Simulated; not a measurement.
CsH built on the NiAs prototype, relaxed with r2SCAN. It is hexagonal, P6_3/mmc (No. 194); conventional cell a = 4.368 Å, c = 7.849 Å, 32.43 Å³ an atom. Around Cs lie 6 H at 3.20 Å; around H lie 6 Cs at 3.20 Å.

The axes x, y and z are those of this cell:
```yaml
crystal:
  lattice:
    - [4.36823, 0.00000, 0.00000]
    - [-2.18411, 3.78300, 0.00000]
    - [0.00000, 0.00000, 7.84906]
  atoms:
    - { symbol: Cs, position: [0.00000, 0.00000, 0.00000] }
    - { symbol: Cs, position: [0.00000, 0.00000, 0.50000] }
    - { symbol: H, position: [0.33333, 0.66667, 0.25000] }
    - { symbol: H, position: [0.66667, 0.33333, 0.75000] }
```

Unstrained: The PBE gap is direct at M: 2.292 eV. The r2SCAN gap is direct at M: 2.603 eV. With HSE06 the gap is 3.209 eV and direct, at M. Meshes: PBE 12×12×4, r2SCAN 12×12×4, HSE06 6×6×2. Strains are changes of length per length. After each strain the atoms were relaxed again with r2SCAN in this cell and within any symmetry left, so distortions that break it or need a larger cell weren't tested; points keep the names that they have in the unstrained zone. The cell comes from a prototype generator: it can be a known phase or a hypothetical one. Spin polarisation is off.

(1) Estimate what isotropic -1.25 % on every length does to the gap.

(2) For epitaxial +5.26 % in the xy plane, how far does the free direction move, and what happens to the gap?

## Answers

(1) PBE: the gap goes from 2.292 to 2.233 eV (-0.060 eV). r2SCAN: the gap goes from 2.603 to 2.540 eV (-0.063 eV). HSE06: the gap goes from 3.209 to 3.154 eV (-0.055 eV). The r2SCAN energy rises by 1.5 meV an atom.

(2) The normal strain at zero normal stress is -0.82 %, 0.16 of the in-plane strain with the sign turned. PBE: the gap goes from 2.292 to 2.419 eV (+0.127 eV). r2SCAN: the gap goes from 2.603 to 2.734 eV (+0.130 eV). HSE06: the gap goes from 3.209 to 3.326 eV (+0.117 eV).

Spin-orbit coupling is left out.

The meshes of the hybrids are coarse, so their gaps aren't converged to the digits shown.

Timing: 12 timed runs behind this (inputs of 4 atoms) needed 4.5 s to 2 min of wall time each (median 10 s), on 2 to 4 threads of Arm Neoverse V2 (where recorded). Among them: PBE band structure, 5.8 s on 2 threads; PBE single point (2 runs), 4.5 to 7.8 s each on 4 threads; PBE relaxation, 9.2 s on 2 threads; r2SCAN single point (3 runs), 9.2 to 12 s each on 2 to 4 threads; r2SCAN relaxation, 10 s on 2 threads; HSE06 single point (3 runs), 77 s to 2 min each on 2 to 4 threads. Each time covers all that its run computed. Some hosts were shared with other jobs. The program was a development build.
